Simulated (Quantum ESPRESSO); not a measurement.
# black phosphorene, 1 layer: a series in strain along the first axis, part 2 of 6

Wanted: a table for black phosphorene, 1 layer against strain along the first axis, and what can be fitted to it.

Quantum ESPRESSO 7.5; plane-wave DFT, PBE, GBRV ultrasoft pseudopotentials.

So far. Step 2 (Variable-cell relaxation of the reference):  The last row is no step: it is a fresh SCF in the final cell with a new plane-wave basis, -0 meV from the row before.

## 3. Relaxation with pw.x, -4 %

Input file m0.relax.in:

```
&control
  prefix = 'm0.relax'
  outdir = './out'
  pseudo_dir = './pseudo'
  nstep = 40
  forc_conv_thr = 0.0003
  calculation = 'relax'
  tstress = .true.
/
&system
  ibrav = 0
  nat = 4
  ntyp = 1
  ecutwfc = 50
  ecutrho = 250
  occupations = 'smearing'
  smearing = 'fd'
  degauss = 0.002
/
&electrons
  conv_thr = 1e-09
  mixing_beta = 0.4
  electron_maxstep = 120
  mixing_mode = 'plain'
/
&ions
/
ATOMIC_SPECIES
  P   30.9738  p_pbe_v1.5.uspp.F.UPF
CELL_PARAMETERS angstrom
  4.43580122496000 0.00000000000000 0.00000000000000
  0.00000000000000 3.30143322400000 0.00000000000000
  0.00000000000000 0.00000000000000 17.24000000000000
ATOMIC_POSITIONS crystal
  P   0.088876791000 0.000000000000 0.438878702600
  P   0.411439911600 0.500000000000 0.438883252400
  P   0.588560088400 0.500000000000 0.561116747600
  P   0.911123209000 0.000000000000 0.561121297400
K_POINTS automatic
  8 10 1 0 0 0
```

Run with:

```
OMP_NUM_THREADS=1 mpirun -n 4 pw.x -nk 4 -in m0.relax.in > m0.relax.out
```

The log of the run:

```text
[banner, memory and clock lines left out]
Program PWSCF v.7.5 starts
[citation notice left out]

[...]
Message from routine setup:
[...]
bravais-lattice index     =            0
     lattice parameter (alat)  =       8.3824  a.u.
     unit-cell volume          =    1703.7602 (a.u.)^3
     number of atoms/cell      =            4
     number of atomic types    =            1
     number of electrons       =        20.00
     number of Kohn-Sham states=           14
     kinetic-energy cutoff     =      50.0000  Ry
     charge density cutoff     =     250.0000  Ry
     scf convergence threshold =      1.0E-09
     mixing beta               =       0.4000
     number of iterations used =            8  plain     mixing
     energy convergence thresh.=      1.0E-04
     force convergence thresh. =      3.0E-04
     Exchange-correlation=  SLA  PW   PBX  PBC
                           (   1   4   3   4   0   0   0)
     nstep                     =           40

[...]
PseudoPot. # 1 for P  read from file:
     ./pseudo/p_pbe_v1.5.uspp.F.UPF
     Pseudo is Ultrasoft + core correction, Zval =  5.0
     Generated by new atomic code, or converted to UPF format
     Using radial grid of  903 points,  6 beta functions with:
                l(1) =   0
                l(2) =   0
                l(3) =   1
                l(4) =   1
                l(5) =   2
                l(6) =   2
     Q(r) pseudized with  8 coefficients,  rinner =    1.300   1.300   1.300
                                                       1.300   1.300

     atomic species   valence    mass     pseudopotential
     P                 5.00    30.97380     P ( 1.00)

      4 Sym. Ops., with inversion, found

[...]
number of k points=    30  Fermi-Dirac smearing, width (Ry)=  0.0020
[...]
Dense  grid:   113743 G-vectors     FFT dimensions: (  45,  32, 180)

     Smooth grid:    81351 G-vectors     FFT dimensions: (  40,  30, 150)

     Initial potential from superposition of free atoms

     starting charge      19.9994, renormalised to      20.0000

     negative rho (up, down):  7.047E-05 0.000E+00
     Starting wfcs are   16 randomized atomic wfcs

     per-process dynamical memory:    86.0 Mb

     Self-consistent Calculation

     iteration #  1     ecut=    50.00 Ry     beta= 0.40
     Davidson diagonalization with overlap
     ethr =  1.00E-02,  avg # of iterations =  3.1

     Threshold (ethr) on eigenvalues was too large:
     Diagonalizing with lowered threshold

     Davidson diagonalization with overlap
     ethr =  3.22E-04,  avg # of iterations =  2.6

     negative rho (up, down):  8.301E-06 0.000E+00

     total energy              =     -62.06232823 Ry
     estimated scf accuracy    <       0.06666901 Ry

     iteration #  2     ecut=    50.00 Ry     beta= 0.40
[...]
negative rho (up, down):  5.903E-05 0.000E+00

[...]
total energy              =     -62.05952993 Ry
     estimated scf accuracy    <       0.01984318 Ry

     iteration #  3     ecut=    50.00 Ry     beta= 0.40
[...]
negative rho (up, down):  7.845E-05 0.000E+00

[...]
total energy              =     -62.06087801 Ry
     estimated scf accuracy    <       0.00051781 Ry

     iteration #  4     ecut=    50.00 Ry     beta= 0.40
[...]
negative rho (up, down):  9.284E-05 0.000E+00

[...]
total energy              =     -62.06120447 Ry
     estimated scf accuracy    <       0.00009469 Ry

     iteration #  5     ecut=    50.00 Ry     beta= 0.40
[...]
negative rho (up, down):  1.018E-04 0.000E+00

[...]
total energy              =     -62.06126620 Ry
     estimated scf accuracy    <       0.00001373 Ry

     iteration #  6     ecut=    50.00 Ry     beta= 0.40
[...]
negative rho (up, down):  1.076E-04 0.000E+00

[...]
total energy              =     -62.06127433 Ry
     estimated scf accuracy    <       0.00000338 Ry

     iteration #  7     ecut=    50.00 Ry     beta= 0.40
[...]
negative rho (up, down):  1.112E-04 0.000E+00

[...]
total energy              =     -62.06127597 Ry
     estimated scf accuracy    <       0.00000116 Ry

     iteration #  8     ecut=    50.00 Ry     beta= 0.40
[...]
negative rho (up, down):  1.135E-04 0.000E+00

[...]
total energy              =     -62.06127623 Ry
     estimated scf accuracy    <       0.00000009 Ry

     iteration #  9     ecut=    50.00 Ry     beta= 0.40
[...]
negative rho (up, down):  1.170E-04 0.000E+00

[...]
End of self-consistent calculation

          k = 0.0000 0.0000 0.0000 ( 10125 PWs)   bands (ev):

   -16.6439 -14.1048 -10.3020  -7.2044  -5.9511  -5.7647  -5.0916  -3.4722
    -3.0886  -1.2354  -0.5976  -0.0122   1.1430   2.1939

          k = 0.0000 0.1344 0.0000 ( 10158 PWs)   bands (ev):

   -16.5238 -13.9803 -10.3821  -7.1114  -5.9453  -5.8451  -5.6941  -4.0288
    -3.0410  -1.2427  -0.4842   0.9112   1.5530   2.0644

[...]
the Fermi energy is    -0.9043 ev

!    total energy              =     -62.06127634 Ry
     estimated scf accuracy    <          8.5E-10 Ry
     smearing contrib. (-TS)   =      -0.00000002 Ry
     internal energy E=F+TS    =     -62.06127632 Ry

     The total energy is F=E-TS. E is the sum of the following terms:
     one-electron contribution =    -290.57312694 Ry
     hartree contribution      =     148.93358698 Ry
     xc contribution           =     -23.66819712 Ry
     ewald contribution        =     103.24646075 Ry

     convergence has been achieved in   9 iterations

     negative rho (up, down):  1.170E-04 0.000E+00

     Forces acting on atoms (cartesian axes, Ry/au):

     atom    1 type  1   force =    -0.02380556    0.00000000   -0.00381551
     atom    2 type  1   force =     0.02348968    0.00000000   -0.00386779
     atom    3 type  1   force =    -0.02348968    0.00000000    0.00386779
     atom    4 type  1   force =     0.02380556    0.00000000    0.00381551

     Total force =     0.047916     Total SCF correction =     0.000011

     Computing stress (Cartesian axis) and pressure

     negative rho (up, down):  1.170E-04 0.000E+00
          total   stress  (Ry/bohr**3)                   (kbar)     P=        9.86
   0.00011779   0.00000000   0.00000074           17.33        0.00        0.11
   0.00000000   0.00006540   0.00000000            0.00        9.62        0.00
   0.00000074   0.00000000   0.00001786            0.11        0.00        2.63

     BFGS Geometry Optimization
     Energy error            =      2.3E-03 Ry
     Gradient error          =      2.4E-02 Ry/Bohr

     number of scf cycles    =   1
     number of bfgs steps    =   0

     energy             new  =     -62.0612763408 Ry

     new trust radius        =       0.0241093925 bohr
     new conv_thr            =       0.0000000010 Ry

ATOMIC_POSITIONS (crystal)
P                0.0860368622        0.0000000000        0.4387615865
P                0.4142421568        0.5000000000        0.4387645315
P                0.5857578432        0.5000000000        0.5612354685
P                0.9139631378        0.0000000000        0.5612384135

[...]
NEW-OLD atomic charge density approx. for the potential

     negative rho (up, down):  1.197E-04 0.000E+00

     per-process dynamical memory:    92.2 Mb

[...]
!    total energy              =     -62.06303489 Ry
[...]
Total force =     0.026071     Total SCF correction =     0.000002
[...]
number of bfgs steps    =   1
[...]
energy             new  =     -62.0630348936 Ry
[...]
new trust radius        =       0.0265203317 bohr
[...]
!    total energy              =     -62.06383330 Ry
[...]
Total force =     0.006910     Total SCF correction =     0.000013
[...]
number of bfgs steps    =   2
[...]
energy             new  =     -62.0638332988 Ry
[...]
new trust radius        =       0.0069752195 bohr
[...]
!    total energy              =     -62.06388957 Ry
[...]
Total force =     0.004009     Total SCF correction =     0.000016
[...]
number of bfgs steps    =   3
[...]
energy             new  =     -62.0638895663 Ry
[...]
new trust radius        =       0.0038637609 bohr
[...]
!    total energy              =     -62.06390736 Ry
[...]
Total force =     0.002043     Total SCF correction =     0.000004
[...]
number of bfgs steps    =   4
[...]
energy             new  =     -62.0639073553 Ry
[...]
new trust radius        =       0.0021394341 bohr
[...]
Self-consistent Calculation

     iteration #  1     ecut=    50.00 Ry     beta= 0.40
     Davidson diagonalization with overlap
     ethr =  1.00E-06,  avg # of iterations =  2.0

     Threshold (ethr) on eigenvalues was too large:
     Diagonalizing with lowered threshold

     Davidson diagonalization with overlap
     ethr =  2.57E-09,  avg # of iterations =  6.9

     negative rho (up, down):  1.146E-04 0.000E+00

     total energy              =     -62.06391187 Ry
     estimated scf accuracy    <       0.00000044 Ry

[...]
iteration #  7     ecut=    50.00 Ry     beta= 0.40
[...]
negative rho (up, down):  1.147E-04 0.000E+00

[...]
End of self-consistent calculation

          k = 0.0000 0.0000 0.0000 ( 10125 PWs)   bands (ev):

   -16.4373 -13.8477 -10.2902  -7.0734  -5.9668  -5.8504  -4.7719  -3.1751
    -3.0964  -1.2930  -0.5914   0.2478   1.3890   2.1624

          k = 0.0000 0.1344 0.0000 ( 10158 PWs)   bands (ev):

   -16.3179 -13.7235 -10.3642  -6.9797  -5.9953  -5.8603  -5.3797  -3.6942
    -3.1162  -1.3212  -0.4769   1.1969   1.5163   2.2648

[...]
the Fermi energy is    -0.9353 ev

!    total energy              =     -62.06391192 Ry
     estimated scf accuracy    <          1.3E-12 Ry
     smearing contrib. (-TS)   =      -0.00000000 Ry
     internal energy E=F+TS    =     -62.06391191 Ry

     The total energy is F=E-TS. E is the sum of the following terms:
     one-electron contribution =    -288.53178052 Ry
     hartree contribution      =     147.96204470 Ry
     xc contribution           =     -23.61034752 Ry
     ewald contribution        =     102.11617144 Ry

     convergence has been achieved in   7 iterations

     negative rho (up, down):  1.147E-04 0.000E+00

     Forces acting on atoms (cartesian axes, Ry/au):

     atom    1 type  1   force =     0.00017818    0.00000000   -0.00004990
     atom    2 type  1   force =    -0.00028190    0.00000000   -0.00005117
     atom    3 type  1   force =     0.00028190    0.00000000    0.00005117
     atom    4 type  1   force =    -0.00017818   -0.00000000    0.00004990

     Total force =     0.000482     Total SCF correction =     0.000002

     Computing stress (Cartesian axis) and pressure

     negative rho (up, down):  1.147E-04 0.000E+00
          total   stress  (Ry/bohr**3)                   (kbar)     P=        3.81
   0.00004251   0.00000000   0.00000024            6.25        0.00        0.04
   0.00000000   0.00003493   0.00000000            0.00        5.14        0.00
   0.00000024   0.00000000   0.00000020            0.04        0.00        0.03

     Energy error            =      4.6E-06 Ry
     Gradient error          =      2.8E-04 Ry/Bohr

     bfgs converged in   6 scf cycles and   5 bfgs steps
     (criteria: energy <  1.0E-04 Ry, force <  3.0E-04 Ry/Bohr)

     End of BFGS Geometry Optimization

     Final energy             =     -62.0639119156 Ry

     File ./out/m0.relax.bfgs deleted, as requested
Begin final coordinates

ATOMIC_POSITIONS (crystal)
P                0.0824275932       -0.0000000000        0.4381738001
P                0.4176777462        0.5000000000        0.4381746564
P                0.5823222538        0.5000000000        0.5618253436
P                0.9175724068       -0.0000000000        0.5618261999
End final coordinates

[...]
```

It took 2.9 min on 4 MPI ranks of Intel Xeon at 2.70GHz, shared host; peak memory 0.76 GiB; 11 min of CPU time.

The steps of the relaxation:

| step | energy less that of the first step (eV) | largest force (eV/Å) |
| --- | --- | --- |
| 1 | 0.0000 | 0.6199 |
| 2 | -0.0239 | 0.3384 |
| 3 | -0.0348 | 0.0898 |
| 4 | -0.0356 | 0.0522 |
| 5 | -0.0358 | 0.0274 |
| 6 | -0.0359 | 0.0074 |

The atoms that moved most (Å):

```
atom      dx     dy      dz  length
  P1  -0.029  0.000  -0.012   0.031
  P4   0.029  0.000   0.012   0.031
  P3  -0.028  0.000   0.012   0.030
  P2   0.028  0.000  -0.012   0.030
```

The relaxation lowers the energy by 9 meV an atom.

Read from the output:

| Property | Result |
| --- | --- |
| free energy | -844.4225 eV |
| Fermi energy | -0.9353 eV |

## 4. Self-consistent run, -4 %

The self-consistent run of this member.

Input file m0.scf.in:

```
&control
  prefix = 'm0.scf'
  outdir = './out'
  pseudo_dir = './pseudo'
  calculation = 'scf'
  tprnfor = .true.
/
&system
  ibrav = 0
  nat = 4
  ntyp = 1
  ecutwfc = 40
  ecutrho = 200
  occupations = 'smearing'
  smearing = 'fd'
  degauss = 0.002
  nbnd = 14
/
&electrons
  conv_thr = 1e-09
  mixing_beta = 0.4
  electron_maxstep = 120
  mixing_mode = 'plain'
/
ATOMIC_SPECIES
  P   30.9738  p_pbe_v1.5.uspp.F.UPF
CELL_PARAMETERS angstrom
  4.43580122496000 0.00000000000000 0.00000000000000
  0.00000000000000 3.30143322400000 0.00000000000000
  0.00000000000000 0.00000000000000 17.24000000000000
ATOMIC_POSITIONS crystal
  P   0.082427593200 0.000000000000 0.438173800100
  P   0.417677746200 0.500000000000 0.438174656400
  P   0.582322253800 0.500000000000 0.561825343600
  P   0.917572406800 0.000000000000 0.561826199900
K_POINTS automatic
  8 10 1 0 0 0
```

Run with:

```
OMP_NUM_THREADS=1 mpirun -n 4 pw.x -nk 4 -in m0.scf.in > m0.scf.out
```

The log of the run:

```text
[banner, memory and clock lines left out]
Program PWSCF v.7.5 starts
[citation notice left out]

[...]
Message from routine setup:
[...]
bravais-lattice index     =            0
     lattice parameter (alat)  =       8.3824  a.u.
     unit-cell volume          =    1703.7602 (a.u.)^3
     number of atoms/cell      =            4
     number of atomic types    =            1
     number of electrons       =        20.00
     number of Kohn-Sham states=           14
     kinetic-energy cutoff     =      40.0000  Ry
     charge density cutoff     =     200.0000  Ry
     scf convergence threshold =      1.0E-09
     mixing beta               =       0.4000
     number of iterations used =            8  plain     mixing
     Exchange-correlation=  SLA  PW   PBX  PBC
                           (   1   4   3   4   0   0   0)

[...]
PseudoPot. # 1 for P  read from file:
     ./pseudo/p_pbe_v1.5.uspp.F.UPF
     Pseudo is Ultrasoft + core correction, Zval =  5.0
     Generated by new atomic code, or converted to UPF format
     Using radial grid of  903 points,  6 beta functions with:
                l(1) =   0
                l(2) =   0
                l(3) =   1
                l(4) =   1
                l(5) =   2
                l(6) =   2
     Q(r) pseudized with  8 coefficients,  rinner =    1.300   1.300   1.300
                                                       1.300   1.300

     atomic species   valence    mass     pseudopotential
     P                 5.00    30.97380     P ( 1.00)

      4 Sym. Ops., with inversion, found

[...]
number of k points=    30  Fermi-Dirac smearing, width (Ry)=  0.0020
[...]
Dense  grid:    81351 G-vectors     FFT dimensions: (  40,  30, 150)

     Smooth grid:    58171 G-vectors     FFT dimensions: (  36,  25, 135)

     Initial potential from superposition of free atoms

     starting charge      19.9994, renormalised to      20.0000

     negative rho (up, down):  9.893E-05 0.000E+00
     Starting wfcs are   16 randomized atomic wfcs

     per-process dynamical memory:    62.8 Mb

     Self-consistent Calculation

     iteration #  1     ecut=    40.00 Ry     beta= 0.40
     Davidson diagonalization with overlap
     ethr =  1.00E-02,  avg # of iterations =  3.0

     Threshold (ethr) on eigenvalues was too large:
     Diagonalizing with lowered threshold

     Davidson diagonalization with overlap
     ethr =  3.07E-04,  avg # of iterations =  2.8

     negative rho (up, down):  1.591E-04 0.000E+00

     total energy              =     -62.06487348 Ry
     estimated scf accuracy    <       0.06320163 Ry

     iteration #  2     ecut=    40.00 Ry     beta= 0.40
[...]
negative rho (up, down):  2.271E-04 0.000E+00

[...]
total energy              =     -62.06224221 Ry
     estimated scf accuracy    <       0.01894363 Ry

     iteration #  3     ecut=    40.00 Ry     beta= 0.40
[...]
negative rho (up, down):  2.411E-04 0.000E+00

[...]
total energy              =     -62.06343215 Ry
     estimated scf accuracy    <       0.00048615 Ry

     iteration #  4     ecut=    40.00 Ry     beta= 0.40
[...]
negative rho (up, down):  2.500E-04 0.000E+00

[...]
total energy              =     -62.06375725 Ry
     estimated scf accuracy    <       0.00008587 Ry

     iteration #  5     ecut=    40.00 Ry     beta= 0.40
[...]
negative rho (up, down):  2.551E-04 0.000E+00

[...]
total energy              =     -62.06381262 Ry
     estimated scf accuracy    <       0.00001345 Ry

     iteration #  6     ecut=    40.00 Ry     beta= 0.40
[...]
negative rho (up, down):  2.592E-04 0.000E+00

[...]
total energy              =     -62.06381954 Ry
     estimated scf accuracy    <       0.00000367 Ry

     iteration #  7     ecut=    40.00 Ry     beta= 0.40
[...]
negative rho (up, down):  2.615E-04 0.000E+00

[...]
total energy              =     -62.06382112 Ry
     estimated scf accuracy    <       0.00000100 Ry

     iteration #  8     ecut=    40.00 Ry     beta= 0.40
[...]
negative rho (up, down):  2.632E-04 0.000E+00

[...]
total energy              =     -62.06382143 Ry
     estimated scf accuracy    <       0.00000009 Ry

     iteration #  9     ecut=    40.00 Ry     beta= 0.40
[...]
negative rho (up, down):  2.659E-04 0.000E+00

[...]
End of self-consistent calculation

          k = 0.0000 0.0000 0.0000 (  7313 PWs)   bands (ev):

   -16.4373 -13.8477 -10.2902  -7.0734  -5.9669  -5.8503  -4.7720  -3.1751
    -3.0964  -1.2930  -0.5915   0.2478   1.3890   2.1624

          k = 0.0000 0.1344 0.0000 (  7297 PWs)   bands (ev):

   -16.3179 -13.7235 -10.3642  -6.9798  -5.9952  -5.8604  -5.3797  -3.6941
    -3.1162  -1.3212  -0.4770   1.1969   1.5163   2.2648

[...]
the Fermi energy is    -0.9353 ev

!    total energy              =     -62.06382153 Ry
     estimated scf accuracy    <          9.0E-10 Ry
     smearing contrib. (-TS)   =      -0.00000000 Ry
     internal energy E=F+TS    =     -62.06382153 Ry

     The total energy is F=E-TS. E is the sum of the following terms:
     one-electron contribution =    -288.53131053 Ry
     hartree contribution      =     147.96174912 Ry
     xc contribution           =     -23.61043154 Ry
     ewald contribution        =     102.11617141 Ry

     convergence has been achieved in   9 iterations

     negative rho (up, down):  2.659E-04 0.000E+00

     Forces acting on atoms (cartesian axes, Ry/au):

     atom    1 type  1   force =     0.00016506    0.00000000   -0.00005739
     atom    2 type  1   force =    -0.00026623   -0.00000000   -0.00005897
     atom    3 type  1   force =     0.00026623    0.00000000    0.00005897
     atom    4 type  1   force =    -0.00016506    0.00000000    0.00005739

     Total force =     0.000458     Total SCF correction =     0.000024

[...]
```

Wall time 25 s (4 MPI ranks); peak memory 0.64 GiB; 100 s of CPU time.

Numbers from this step:

- free energy: -844.4213 eV
- valence top, on the run's zero: -1.293 eV
- conduction bottom, on the run's zero: -0.5915 eV
- gap by band count: 0.7015 eV

(Part 2 of 6 ends here.)

[Logs are printed without paths, hosts, clocks, repeated set-up lines and the standing remarks that a program may print on its own settings, such as how far it seeks lower states.]

[Hosts, paths, dates, database ids (printed as entryN), source tags and the programs' standing remarks are cut or masked in the printed files.]

[Maps of the electrostatic potential energy from the unnamed code leave out the sawtooth potential of an applied field or a dipole correction, so their vacuum need not be flat; planar profiles and work functions include it.]
